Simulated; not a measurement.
A crystal relaxed with r2SCAN has space group I-42d (No. 122) and a = 5.024 Å, c = 9.991 Å.

```tsv
atom	site	x	y	z
As	4a	0.0000	0.5000	0.2500
B	8d	0.2798	0.7500	0.6250
Xx	4b	0.5000	0.0000	0.2500
```

r2SCAN gives an indirect gap of 1.10 eV, from Γ to Γ–M (0.35 of the way from Γ); the least direct gap is 1.16 eV at Γ. HSE06 gives an indirect gap of 1.51 eV, from Γ to Γ–M (0.35 of the way from Γ); the least direct gap is 1.58 eV at Γ. Meshes: r2SCAN 8×8×8, HSE06 4×4×4.

**Question.** Which element is Xx?
A. Sb
B. P
C. Bi
D. Nb

**Answer.** A. Xx is Sb: an ordered 8-atom cell of B2SbAs on the zincblende lattice (I-42d). As is surrounded by 4 B at 2.09 Å; B is surrounded by 2 As at 2.09 Å and 2 Sb at 2.26 Å; Sb is surrounded by 4 B at 2.26 Å.

Note: simulated data, non-magnetic, for a generated structure that need not be the stable one.

Spin-orbit coupling is left out, which matters wherever the heavy atoms make up the band edges.

Where an edge lies off the special points, it is a point of the mesh or the k point where a search put PBE's edge or least direct gap, reused for the other functionals, whose own edges may lie a little apart.

The meshes of the hybrids are coarse, so their gaps aren't converged to the digits shown.

Timing: 6 timed runs behind this (inputs of 8 atoms) needed 16 s to 4.3 min of wall time each (median 29 s), on 4 threads of Intel Xeon Platinum 8259CL (Skylake/Cascade Lake). For example: PBE relaxation, 16 s; PBE band structure, 17 s; r2SCAN relaxation, 41 s; HSE06 single point, 3.5 min. This isn't a like-for-like benchmark. The hosts were shared, so the times are rough. The program was a development build.
